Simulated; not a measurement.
What DFT gives for Zn₁₅O₁₆

```
CELL_PARAMETERS angstrom
6.55782 0.00000 0.00000
-3.27891 5.67924 0.00000
0.00000 0.00000 10.59088
ATOMIC_POSITIONS crystal
Zn 0.16667 0.83333 0.50000
Zn 0.16667 0.33333 0.00000
Zn 0.16667 0.33333 0.50000
Zn 0.66667 0.83333 0.00000
Zn 0.66667 0.83333 0.50000
Zn 0.66667 0.33333 0.00000
Zn 0.66667 0.33333 0.50000
Zn 0.33333 0.66667 0.25000
Zn 0.33333 0.66667 0.75000
Zn 0.33333 0.16667 0.25000
Zn 0.33333 0.16667 0.75000
Zn 0.83333 0.66667 0.25000
Zn 0.83333 0.66667 0.75000
Zn 0.83333 0.16667 0.25000
Zn 0.83333 0.16667 0.75000
O 0.16667 0.83333 0.19942
O 0.16667 0.83333 0.68950
O 0.16667 0.33333 0.18950
O 0.16667 0.33333 0.68950
O 0.66667 0.83333 0.18950
O 0.66667 0.83333 0.68950
O 0.66667 0.33333 0.18950
O 0.66667 0.33333 0.68950
O 0.33333 0.66667 0.43950
O 0.34210 0.65790 0.93632
O 0.33333 0.16667 0.43950
O 0.34210 0.18419 0.93632
O 0.83333 0.66667 0.43950
O 0.81581 0.65790 0.93632
O 0.83333 0.16667 0.43950
O 0.83333 0.16667 0.93950
```

Level: PBE, collinear spin; 420 eV; 3×3×2 (shifted by 0, 0, 0.5 steps) mesh; fermi-dirac occupations (width 0.1 eV); the program, fixed geometry.

Magnetic state (reached from a saved solution, and it need not be the lowest): O25 up, O27 up, O29 up.

**Formation energy.** -1.30 eV an atom against the elements' usual phases (free molecules for gases, crystals otherwise, with no correction for O₂ or N₂), so it is bound against them; other compounds may still compete. Relaxing would lower it.
**Stress.** The pressure is -0.8 GPa (compression positive), so with the atoms held at these fractions the cell would first shrink.
**Charges.** Bader charges in e: Zn +1.22 to +1.25, O -1.21 to -1.01. In the mean Zn gives up most and O takes most.
**Moments.** O25 +0.34, O27 +0.34, O29 +0.34 μB of spin moment in Bader basins; net size 1.45 μB a cell.
**Electronic structure.** It is a metal, with about 8.6 states/eV a cell as the mean within 0.25 eV of the Fermi level, mostly O p (82 %) and Zn d (16 %).
**Contacts.** Zn–O at 1.96 Å: least valence density 0.61 e/Å³ and ELF 0.21 there. These are pseudo-fields; inside the PAW spheres they differ from the all-electron ones.
**Forces.** The largest is on O16: 0.58 eV/Å, components (0.00, 0.00, 0.58). It makes 74° with the line to a nearest neighbour, Zn8 at 1.97 Å.

Origin: a cell with a point defect, so it need not be a known compound. Caveats: the k mesh is coarse if the cell is a metal.

The run behind this (31 atoms in its input) took 1.8 min on 4 threads (processor not recorded). The program was a development build.
